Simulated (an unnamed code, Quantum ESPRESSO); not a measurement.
# F-SiC-H chair, 1 layer in a field-effect set-up, part 2 of 8

How rigid are the bands of F-SiC-H chair, 1 layer under field-effect doping?

Quantum ESPRESSO 7.5; plane-wave DFT, PBE, GBRV ultrasoft pseudopotentials; geometry by the unnamed code with PAW datasets.

So far: Set-up; Relaxation with the unnamed code.

### 3. Self-consistent run: neutral sheet, no gate

The neutral sheet is the reference for densities and bands.

Level of this step: plane-wave DFT, PBE, GBRV ultrasoft pseudopotentials (Quantum ESPRESSO 7.5).

g0.in reads:

```
&control
  prefix = 'g0'
  outdir = './out'
  pseudo_dir = './pseudo'
  calculation = 'scf'
  tprnfor = .true.
  tefield = .true.
  dipfield = .true.
/
&system
  ibrav = 0
  nat = 4
  ntyp = 4
  ecutwfc = 40
  ecutrho = 200
  occupations = 'smearing'
  smearing = 'fd'
  degauss = 0.004
  edir = 3
  emaxpos = 0.216586
  eopreg = 0.01
  eamp = 0.0
  nbnd = 14
/
&electrons
  conv_thr = 1e-07
  mixing_beta = 0.4
  electron_maxstep = 120
  mixing_mode = 'local-TF'
/
ATOMIC_SPECIES
  H   1.0080  h_pbe_v1.4.uspp.F.UPF
  C   12.0110  c_pbe_v1.2.uspp.F.UPF
  Si  28.0850  si_pbe_v1.uspp.F.UPF
  F   18.9984  f_pbe_v1.4.uspp.F.UPF
CELL_PARAMETERS angstrom
  3.12767242809598 0.00000000000000 0.00000000000000
  -1.56383621404799 2.70864377744728 0.00000000000000
  0.00000000000000 0.00000000000000 25.37333333330000
ATOMIC_POSITIONS crystal
  H   0.666666666667 0.333333333333 0.434481454119
  C   0.666666666667 0.333333333333 0.478119888269
  Si  0.333333333333 0.666666666667 0.500195505871
  F   0.333333333333 0.666666666667 0.563162163740
K_POINTS automatic
  12 12 1 0 0 0
```

The run is started by

```bash
$ OMP_NUM_THREADS=1 mpirun -n 2 pw.x -nk 2 -in g0.in > g0.out
```

Log:

```text
Program PWSCF v.7.5 starts
[citation notice left out]

     Parallel version (MPI & OpenMP), running on       2 processor cores
     Number of MPI processes:                 2
     Threads/MPI process:                     1

     MPI processes distributed on     1 nodes
[...]
Current dimensions of program PWSCF are:
     Max number of different atomic species (ntypx) = 10
     Max number of k-points (npk) =  40000
     Max angular momentum in pseudopotentials (lmaxx) =  4
     Presently no symmetry can be used with electric field

     K-points division:     npool     =       2
     Subspace diagonalization in iterative solution of the eigenvalue problem:
     a serial algorithm will be used

     G-vector sticks info
     --------------------
     sticks:   dense  smooth     PW     G-vecs:    dense   smooth      PW
     Sum         475     379    127                69161    49471    9743

     Using Slab Decomposition

     bravais-lattice index     =            0
     lattice parameter (alat)  =       5.9104  a.u.
     unit-cell volume          =    1450.5987 (a.u.)^3
     number of atoms/cell      =            4
     number of atomic types    =            4
     number of electrons       =        16.00
     number of Kohn-Sham states=           14
     kinetic-energy cutoff     =      40.0000  Ry
     charge density cutoff     =     200.0000  Ry
     scf convergence threshold =      1.0E-07
     mixing beta               =       0.4000
     number of iterations used =            8  local-TF  mixing
     Exchange-correlation=  SLA  PW   PBX  PBC
                           (   1   4   3   4   0   0   0)

     celldm(1)=   5.910444  celldm(2)=   0.000000  celldm(3)=   0.000000
     celldm(4)=   0.000000  celldm(5)=   0.000000  celldm(6)=   0.000000

     crystal axes: (cart. coord. in units of alat)
               a(1) = (   1.000000   0.000000   0.000000 )
               a(2) = (  -0.500000   0.866025   0.000000 )
               a(3) = (   0.000000   0.000000   8.112529 )

     reciprocal axes: (cart. coord. in units 2 pi/alat)
               b(1) = (  1.000000  0.577350 -0.000000 )
               b(2) = (  0.000000  1.154701  0.000000 )
               b(3) = (  0.000000 -0.000000  0.123266 )

     PseudoPot. # 1 for H  read from file:
     ./pseudo/h_pbe_v1.4.uspp.F.UPF
     Pseudo is Ultrasoft, Zval =  1.0
     Generated by new atomic code, or converted to UPF format
     Using radial grid of  615 points,  2 beta functions with:
                l(1) =   0
                l(2) =   0
     Q(r) pseudized with  8 coefficients,  rinner =    0.700

     PseudoPot. # 2 for C  read from file:
     ./pseudo/c_pbe_v1.2.uspp.F.UPF
     Pseudo is Ultrasoft + core correction, Zval =  4.0
     Generated by new atomic code, or converted to UPF format
     Using radial grid of  721 points,  4 beta functions with:
                l(1) =   0
                l(2) =   0
                l(3) =   1
                l(4) =   1
     Q(r) pseudized with  8 coefficients,  rinner =    1.100   1.100   1.100

     PseudoPot. # 3 for Si read from file:
     ./pseudo/si_pbe_v1.uspp.F.UPF
     Pseudo is Ultrasoft + core correction, Zval =  4.0
     Generated by new atomic code, or converted to UPF format
     Using radial grid of  899 points,  6 beta functions with:
                l(1) =   0
                l(2) =   0
                l(3) =   1
                l(4) =   1
                l(5) =   2
                l(6) =   2
     Q(r) pseudized with  8 coefficients,  rinner =    0.900   0.900   0.900
                                                       0.900   0.900

     PseudoPot. # 4 for F  read from file:
     ./pseudo/f_pbe_v1.4.uspp.F.UPF
     Pseudo is Ultrasoft, Zval =  7.0
     Generated by new atomic code, or converted to UPF format
     Using radial grid of  799 points,  4 beta functions with:
                l(1) =   0
                l(2) =   0
                l(3) =   1
                l(4) =   1
     Q(r) pseudized with  8 coefficients,  rinner =    0.950   0.950   0.950

     atomic species   valence    mass     pseudopotential
     H                 1.00     1.00800     H ( 1.00)
     C                 4.00    12.01100     C ( 1.00)
     Si                4.00    28.08500     Si( 1.00)
     F                 7.00    18.99840     F ( 1.00)

     No symmetry found

   Cartesian axes

     site n.     atom                  positions (alat units)
         1        H      tau(   1) = (   0.5000000   0.2886751   3.5247434  )
         2        C      tau(   2) = (   0.5000000   0.2886751   3.8787615  )
         3        Si     tau(   3) = (  -0.0000000   0.5773503   4.0578506  )
         4        F      tau(   4) = (  -0.0000000   0.5773503   4.5686694  )

     number of k points=    74  Fermi-Dirac smearing, width (Ry)=  0.0040
                       cart. coord. in units 2pi/alat
        k(    1) = (   0.0000000   0.0000000   0.0000000), wk =   0.0138889
        k(    2) = (   0.0000000   0.0962250   0.0000000), wk =   0.0277778
        k(    3) = (   0.0000000   0.1924501   0.0000000), wk =   0.0277778
        k(    4) = (   0.0000000   0.2886751   0.0000000), wk =   0.0277778
        k(    5) = (   0.0000000   0.3849002   0.0000000), wk =   0.0277778
        k(    6) = (   0.0000000   0.4811252   0.0000000), wk =   0.0277778
        k(    7) = (   0.0000000  -0.5773503   0.0000000), wk =   0.0138889
        k(    8) = (   0.0833333   0.0481125   0.0000000), wk =   0.0277778
        k(    9) = (   0.0833333   0.1443376   0.0000000), wk =   0.0277778
        k(   10) = (   0.0833333   0.2405626   0.0000000), wk =   0.0277778
[...]
k(   74) = (  -0.5000000  -0.8660254   0.0000000), wk =   0.0138889

     Dense  grid:    69161 G-vectors     FFT dimensions: (  27,  27, 216)

     Smooth grid:    49471 G-vectors     FFT dimensions: (  24,  24, 200)

     Initial potential from superposition of free atoms

     starting charge      15.9993, renormalised to      16.0000

     negative rho (up, down):  7.195E-04 0.000E+00

     Adding external electric field

     Computed dipole along edir(3) :
        Dipole               -0.0007 Ry au,         -0.0018 Debye
        Dipole field         -0.0000 Ry au,

        Potential amp.        0.0006 Ry
        Total length         47.4692 bohr

     Starting wfcs are   13 randomized atomic wfcs +    1 random wfcs

[...]
iteration #  7     ecut=    40.00 Ry     beta= 0.40
[...]
negative rho (up, down):  1.333E-04 0.000E+00

[...]
Dipole               -0.6536 Ry au,         -1.6613 Debye
[...]
total energy              =     -71.03052556 Ry
     estimated scf accuracy    <       0.00255713 Ry

     iteration #  8     ecut=    40.00 Ry     beta= 0.40
[...]
negative rho (up, down):  1.453E-05 0.000E+00

[...]
Dipole               -0.6786 Ry au,         -1.7247 Debye
[...]
total energy              =     -71.03029215 Ry
     estimated scf accuracy    <       0.00233956 Ry

     iteration #  9     ecut=    40.00 Ry     beta= 0.40
[...]
negative rho (up, down):  4.125E-04 0.000E+00

[...]
Dipole               -0.6017 Ry au,         -1.5295 Debye
[...]
total energy              =     -71.02944896 Ry
     estimated scf accuracy    <       0.00207409 Ry

     iteration # 10     ecut=    40.00 Ry     beta= 0.40
[...]
negative rho (up, down):  4.425E-03 0.000E+00

[...]
Dipole               -0.5104 Ry au,         -1.2972 Debye
[...]
total energy              =     -71.02912301 Ry
     estimated scf accuracy    <       0.00101889 Ry

     iteration # 11     ecut=    40.00 Ry     beta= 0.40
[...]
negative rho (up, down):  2.161E-03 0.000E+00

[...]
Dipole               -0.4478 Ry au,         -1.1381 Debye
[...]
total energy              =     -71.02884115 Ry
     estimated scf accuracy    <       0.00064049 Ry

     iteration # 12     ecut=    40.00 Ry     beta= 0.40
[...]
negative rho (up, down):  9.681E-04 0.000E+00

[...]
Dipole               -0.4048 Ry au,         -1.0289 Debye
[...]
total energy              =     -71.02883520 Ry
     estimated scf accuracy    <       0.00020089 Ry

     iteration # 13     ecut=    40.00 Ry     beta= 0.40
[...]
negative rho (up, down):  1.229E-03 0.000E+00

[...]
Dipole               -0.3899 Ry au,         -0.9911 Debye
[...]
total energy              =     -71.02883747 Ry
     estimated scf accuracy    <       0.00008427 Ry

     iteration # 14     ecut=    40.00 Ry     beta= 0.40
[...]
negative rho (up, down):  9.802E-04 0.000E+00

[...]
Dipole               -0.3872 Ry au,         -0.9842 Debye
[...]
total energy              =     -71.02884505 Ry
     estimated scf accuracy    <       0.00001314 Ry

     iteration # 15     ecut=    40.00 Ry     beta= 0.40
[...]
negative rho (up, down):  8.415E-04 0.000E+00

[...]
Dipole               -0.3854 Ry au,         -0.9797 Debye
[...]
total energy              =     -71.02884671 Ry
     estimated scf accuracy    <       0.00000413 Ry

     iteration # 16     ecut=    40.00 Ry     beta= 0.40
[...]
negative rho (up, down):  7.808E-04 0.000E+00

[...]
Dipole               -0.3853 Ry au,         -0.9794 Debye
[...]
total energy              =     -71.02884713 Ry
     estimated scf accuracy    <       0.00000140 Ry

     iteration # 17     ecut=    40.00 Ry     beta= 0.40
[...]
negative rho (up, down):  7.509E-04 0.000E+00

[...]
Dipole               -0.3850 Ry au,         -0.9785 Debye
[...]
total energy              =     -71.02884724 Ry
     estimated scf accuracy    <       0.00000039 Ry

     iteration # 18     ecut=    40.00 Ry     beta= 0.40
[...]
negative rho (up, down):  7.342E-04 0.000E+00

[...]
Dipole               -0.3847 Ry au,         -0.9779 Debye
[...]
End of self-consistent calculation

          k = 0.0000 0.0000 0.0000 (  6127 PWs)   bands (ev):

   -28.6039 -18.7363 -12.1775  -9.4625  -8.5439  -8.5439  -5.5084  -5.5084
    -1.9669  -0.1891   0.2254   1.8061   2.8266   2.8266

          k = 0.0000 0.0962 0.0000 (  6125 PWs)   bands (ev):

   -28.5916 -18.6380 -12.1330  -9.5056  -8.5904  -8.5722  -6.0268  -5.6315
    -1.8315   0.0570   0.4444   1.9445   2.6219   3.0270

          k = 0.0000 0.1925 0.0000 (  6130 PWs)   bands (ev):

   -28.5580 -18.3483 -12.0163  -9.6642  -8.7158  -8.6506  -7.1232  -5.9321
    -1.4370   0.3172   0.8196   2.0473   2.9572   3.4482

          k = 0.0000 0.2887 0.0000 (  6184 PWs)   bands (ev):

   -28.5117 -17.8872 -11.8933 -10.0158  -8.9992  -8.7603  -8.0424  -6.2787
    -0.8176  -0.0010   1.3988   2.0082   3.8882   4.0716

          k = 0.0000 0.3849 0.0000 (  6188 PWs)   bands (ev):

   -28.4650 -17.3045 -11.9566 -10.5455  -9.4455  -8.8728  -8.3249  -6.5711
    -0.5972   0.0726   1.6796   2.3328   4.6249   4.7989

          k = 0.0000 0.4811 0.0000 (  6188 PWs)   bands (ev):

   -28.4306 -16.7290 -12.4189 -10.7987  -9.7124  -8.9569  -8.3584  -6.7589
    -0.9593   0.7299   1.6466   3.3747   4.6391   5.1651

[...]
the Fermi energy is    -3.8735 ev

!    total energy              =     -71.02884729 Ry
     estimated scf accuracy    <       0.00000006 Ry
     smearing contrib. (-TS)   =      -0.00000000 Ry
     internal energy E=F+TS    =     -71.02884729 Ry

     The total energy is F=E-TS. E is the sum of the following terms:
     one-electron contribution =    -629.21916864 Ry
     hartree contribution      =     318.24780944 Ry
     xc contribution           =     -18.15012733 Ry
     ewald contribution        =     258.09135695 Ry
     electric field correction =       0.00128229 Ry

     convergence has been achieved in  18 iterations

     negative rho (up, down):  7.342E-04 0.000E+00

     Forces acting on atoms (cartesian axes, Ry/au):

     atom    1 type  1   force =    -0.00000005    0.00000002   -0.00432559
     atom    2 type  2   force =    -0.00000001   -0.00000007    0.00438145
     atom    3 type  3   force =     0.00000001    0.00000005   -0.00564781
     atom    4 type  4   force =     0.00000005    0.00000000    0.00559195

     Total force =     0.010054     Total SCF correction =     0.000431

[...]
=------------------------------------------------------------------------------=
   JOB DONE.
=------------------------------------------------------------------------------=
[key lines of the parts left out:]
Dipole field         -0.0033 Ry au,
```

This step gave:

```
free energy                          : -966.3967 eV
Fermi energy                         : -3.873 eV
dipole along the normal              : -0.2036 e·Å
valence top, on the run's zero       : -5.508 eV
conduction bottom, on the run's zero : -1.967 eV
gap by band count                    : 3.542 eV
```

The run needed 18 iterations to bring the estimated error under 1e-07 Ry.

### 4. Density by pp.x

plot_num = 0 writes the valence density.

g0.rho.in reads:

```
&inputpp
  prefix = 'g0'
  outdir = './out'
  filplot = 'g0.rho.dat'
  plot_num = 0
/
```

The run is started by

```bash
$ OMP_NUM_THREADS=1 mpirun -n 2 pp.x -in g0.rho.in > g0.rho.out
```

Log:

```text
[banner, memory and clock lines left out]
Program POST-PROC v.7.5 starts

          URL

     ./out/g0.save/

     IMPORTANT: XC functional enforced from input :
     Exchange-correlation= PBE
                           (   1   4   3   4   0   0   0)
     Any further DFT definition will be discarded
     Please, verify this is what you really want

     negative rho (up, down):  7.342E-04 0.000E+00

     Adding external electric field

     Computed dipole along edir(3) :
        Dipole               -0.3847 Ry au,         -0.9779 Debye
        Dipole field         -0.0033 Ry au,

        Potential amp.        0.3164 Ry
        Total length         47.4692 bohr

     Calling punch_plot, plot_num =   0
     Writing data to file  g0.rho.dat
     Message from routine chdens:
     namelist plot not found or invalid, exiting
```

This step gave:

- electrons by integration: 16.00 e

Mean over planes. Valence density, planar mean against z:

```csv
z (Å),"valence density, planar mean (e/Å³)"
8,1.2e-5
9,3.1e-4
10,0.00807
11,0.168
12,0.547
13,0.252
14,0.700
15,0.119
16,0.00145
17,2.3e-5
```

Valence density in the ca plane at fractional y = 0.333, with atoms of H and C within 0.2 Å of it. It is the smooth field of the valence electrons, not physical close to the nuclei.

Values in e/Å³, 5 rows by 16 columns, each cell a mean:
```
0.0 0.0 0.0 0.0 0.0 0.0 0.0 0.3 1.0 0.6 0.1 0.0 0.0 0.0 0.0 0.0
0.0 0.0 0.0 0.0 0.0 0.0 0.0 1.1 1.5 0.8 0.0 0.0 0.0 0.0 0.0 0.0
0.0 0.0 0.0 0.0 0.0 0.0 0.0 0.3 1.0 0.6 0.1 0.0 0.0 0.0 0.0 0.0
0.0 0.0 0.0 0.0 0.0 0.0 0.0 0.0 0.3 0.3 0.2 0.1 0.0 0.0 0.0 0.0
0.0 0.0 0.0 0.0 0.0 0.0 0.0 0.0 0.3 0.3 0.2 0.1 0.0 0.0 0.0 0.0
```
Columns run along c (16.0 Å, from fractional 0.14 to 0.77 of the cell), rows up along a (3.1 Å). Atoms in or near the plane, at fractional coordinates: H at (0.43, 0.67), C at (0.48, 0.67).

### 5. Electrostatic potential

The neutral sheet's potential is written as the reference.

g0.pot.in reads:

```
&inputpp
  prefix = 'g0'
  outdir = './out'
  filplot = 'g0.pot.dat'
  plot_num = 11
/
```

The run is started by

```bash
$ OMP_NUM_THREADS=1 mpirun -n 2 pp.x -in g0.pot.in > g0.pot.out
```

(Continued in part 3 of 8.)

[Logs are printed without paths, hosts, clocks, repeated set-up lines and the standing remarks that a program may print on its own settings, such as how far it seeks lower states.]

[Hosts, paths, dates, database ids (printed as entryN), source tags and the programs' standing remarks are cut or masked in the printed files.]

[Maps of the electrostatic potential energy from the unnamed code leave out the sawtooth potential of an applied field or a dipole correction, so their vacuum need not be flat; planar profiles and work functions include it.]
